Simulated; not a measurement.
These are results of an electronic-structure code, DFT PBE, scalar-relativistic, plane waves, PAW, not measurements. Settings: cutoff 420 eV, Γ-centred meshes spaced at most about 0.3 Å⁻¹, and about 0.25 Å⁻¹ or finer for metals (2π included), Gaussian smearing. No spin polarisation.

All energies are static (0 K, no zero-point motion).

Question: Which of these relaxed structures of Si2F is the lowest in energy?
1. Space group P6_3/mmc (No. 194), hexagonal, a = 3.902 Å, c = 6.839 Å. Si has 1 Si at 2.31 Å, 3 Si at 2.51 Å and 3 F at 2.53 Å; F has 6 Si at 2.53 Å (long contacts).
2. Space group P6/mmm (No. 191), hexagonal, a = 4.155 Å, c = 2.790 Å. Around Si lie 3 Si at 2.40 Å, 6 F at 2.78 Å and 2 Si at 2.79 Å; F is surrounded by 12 Si at 2.78 Å and 2 F at 2.79 Å (long contacts).

Answer: 1. The other, cell 2, lies 74 meV/atom higher. Counting F atoms around Si (those within 1.25 times the shortest such distance or 1.15 times the sum of covalent radii; the shortest distance is added where it is long for a bond): cell 1 has Si 3 from 2.5 Å; cell 2 has Si 6 from 2.8 Å. Cell 1 holds Si–Si bonds in all directions (shortest 2.31 Å); cell 2 holds Si–Si nets (shortest 2.40 Å). Both come from invented guesses.

In P6/mmm an odd number of electrons in the primitive cell allows no gap without spin; a larger cell or a magnetic state could open one. Cells relaxed within their symmetry can be saddle points. Some structure types and database cells were kept out of the candidates from the start, so a known form may be missing.
